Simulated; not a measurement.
Two states of CrN

```xyz
4
Lattice="4.1608 2.0804 2.0804 2.0804 4.1608 2.0804 2.0804 2.0804 4.1608" Properties=species:S:1:pos:R:3 pbc="T T T"
Cr    0.0000    0.0000    0.0000
Cr    4.1608    4.1608    4.1608
N     2.0804    2.0804    2.0804
N     6.2413    6.2413    6.2413
```

The numbers come from plane-wave PAW DFT: PBE, with U_eff = 1.87 eV on Cr d (all-electron-ortho-atomic projectors), 420 eV, 7×7×7 Γ-centred k points, fermi-dirac occupations (width 0.1 eV). Nothing was relaxed.

State A: Cr1 up, Cr2 down (collinear spin). State B: Cr1 up, Cr2 up (collinear spin).

**Question.** Compare the two self-consistent states.

**Answer.** State A is lower by 97.6 meV an atom at zero smearing; in free energy at this smearing B lies +93.4 meV an atom from A.

| state | free energy (meV/atom) | largest moment in a small sphere (μB) | net moment (μB/cell) | gap on mesh (eV) | pressure (GPa) | largest force (eV/Å) |
| --- | --- | --- | --- | --- | --- | --- |
| A | 0.0 | 2.40 | 0.00 | 0.34 | 5.6 | 0.00 |
| B | 93.4 | 2.50 | 5.87 | metal | 10.9 | 0.00 |

Origin: a known structure type with other elements, at an estimated volume, so it need not be a known compound. Caveats: another magnetic order, which this cell may not hold, can open a gap; the k mesh is coarse if the cell is a metal; atoms or cell far from equilibrium.

Of two timed runs behind this (inputs of 4 atoms), the shorter took 28 s of wall time and the longer 30 s, on one thread (processor not recorded). The program was a development build.
